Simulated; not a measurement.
Guessed and relaxed cells of B6C

This trial cell of B6C was written down by chemical analogy (R-3m, No. 166). Its size is a guess.

start.cif

```cif
data_structure
_symmetry_space_group_name_H-M 'R-3m:H'
_symmetry_Int_Tables_number 166
_cell_length_a 5.8000
_cell_length_b 5.8000
_cell_length_c 11.4000
_cell_angle_alpha 90.000
_cell_angle_beta 90.000
_cell_angle_gamma 120.000
_cell_volume 332.12
loop_
_atom_site_label
_atom_site_type_symbol
_atom_site_symmetry_multiplicity
_atom_site_Wyckoff_symbol
_atom_site_fract_x
_atom_site_fract_y
_atom_site_fract_z
_atom_site_occupancy
B1 B 18 h 0.22733 0.45467 0.77967 1
B2 B 18 h 0.49367 0.98733 0.30733 1
C1 C 6 c 0.33333 0.66667 0.09667 1
```

The calculation used DFT PBE, scalar-relativistic, plane waves, PAW. Cutoff 420 eV, Gaussian smearing, Γ-centred meshes. Cell and atoms relax first on a coarse mesh, the cell is then made exact in the group found at 0.06 to 0.08 Å, and last on a converged mesh; the steps can't lower the symmetry of their start. No spin polarisation.

end.cif

```cif
data_structure
_symmetry_space_group_name_H-M 'R-3m:H'
_symmetry_Int_Tables_number 166
_cell_length_a 5.6422
_cell_length_b 5.6422
_cell_length_c 10.9800
_cell_angle_alpha 90.000
_cell_angle_beta 90.000
_cell_angle_gamma 120.000
_cell_volume 302.71
loop_
_atom_site_label
_atom_site_type_symbol
_atom_site_symmetry_multiplicity
_atom_site_Wyckoff_symbol
_atom_site_fract_x
_atom_site_fract_y
_atom_site_fract_z
_atom_site_occupancy
B1 B 18 h 0.22931 0.45862 0.77949 1
B2 B 18 h 0.48682 0.97364 0.29729 1
C1 C 6 c 0.33333 0.66667 0.08794 1
```

The symmetry stays R-3m (No. 166). The volume per atom shrinks by 8.9 %, from 7.9 to 7.2 Å³. The shortest distance goes from 1.60 Å (C–C) to 1.60 Å (B–C).

```json
{"Volume per atom": "7.21 Å³", "Density": "2.53 g/cm³", "Energy over the elements": "+0.03 eV/atom", "Gap on the 6×6×6 mesh of the 14-atom cell": "0 eV (a metal)"}
```

Formation energies are uncorrected and refer to the elements' standard structures at the same level. The formation energy is too near zero to say whether this cell lies below the elements.

The last run used Gaussian smearing of 0.10 eV. The k mesh leaves some 4 meV/atom of noise in the energy of each metallic cell. The reference form of C is held partly by dispersion forces, which this level lacks. Symmetry constrained the relaxation, so the result can be a saddle point. Another cell of the same search, in R-3m, lies 50 meV/atom lower, so this cell isn't the stable form at this level.

Wall-clock times with 14 atoms in the input, where recorded: PBE single point (2 runs), 31 s each; PBE cell relaxation (3 runs), 30 to 61 s each. They ran on one thread of Arm Neoverse V1. Launch command: `dft run input.yaml --threads 1 --pin off --max-ram 2560MiB --backend cpu --events-out ev --progress --plain --runs-dir out`. This isn't a like-for-like benchmark. The hosts were shared, so the times are rough. The program was a development build.
